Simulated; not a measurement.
Runs of the program on PtS. Symmetry: P-6m2, No. 187, hexagonal system. Conventional cell: a = 3.529 Å, b = 3.529 Å, c = 3.444 Å, α = 90.00°, β = 90.00°, γ = 120.00°. Pt (site symmetry -6m2) has 6 S at 2.67 Å as nearest neighbours. Around S (site symmetry -6m2) lie 6 Pt at 2.67 Å. The cell comes from a database or a generator and needn't be the stable form of this composition.

```csv
task,level,cell,points for each segment of the path,gap on the mesh (eV),relaxed volume (Å³/atom)
band structure,HSE06,as given,4,none,-
single point,PBE0,as given,-,none,-
band structure,HSE03,as given,4,none,-
relaxation of cell and atoms,PBE0,relaxed,-,none,16.23
relaxation of cell and atoms,HF,relaxed,-,none,(a)
```

Alike in all rows: potentials or basis built-in PAW; no spin polarisation; k mesh 5 × 5 × 4; cutoff (eV) 420; smearing fermi-dirac 0.05 eV; the mesh is coarse, so values aren't converged.

**Question.** Fill in the values left out.

**Answer.** (a) 17.27.

Caveats: all runs use coarse meshes; the PAW data sets come from PBE, with cores solved anew for the run's functional, which leaves a small shift of forces and pressure; the plane-wave basis is chosen anew once the cell has moved, so the energies of steps on either side of that aren't comparable (some runs); the potentials were made for another functional, which shifts forces and pressure (some runs).

A k mesh can miss the band edges, and the runs leave out spin-orbit coupling on Pt.

A gap of «none» marks a metal or a gap under the smearing width.

Not every run made on this cell is shown here.

Cost: 5 timed runs behind this (inputs of 2 atoms) took 18 s to 1.7 min of wall time each (median 23 s), on 2 threads of AMD EPYC 7R13 (Zen 3) or Intel Xeon Platinum 8375C (Ice Lake), plus one NVIDIA H100 GPU for 4 of the runs. For example: PBE0 single point, 18 s on 2 threads; PBE0 cell relaxation, 1.7 min on one NVIDIA H100 GPU, with 2 threads. Each time covers all that its run computed. The hosts were shared, and the program was a development build.
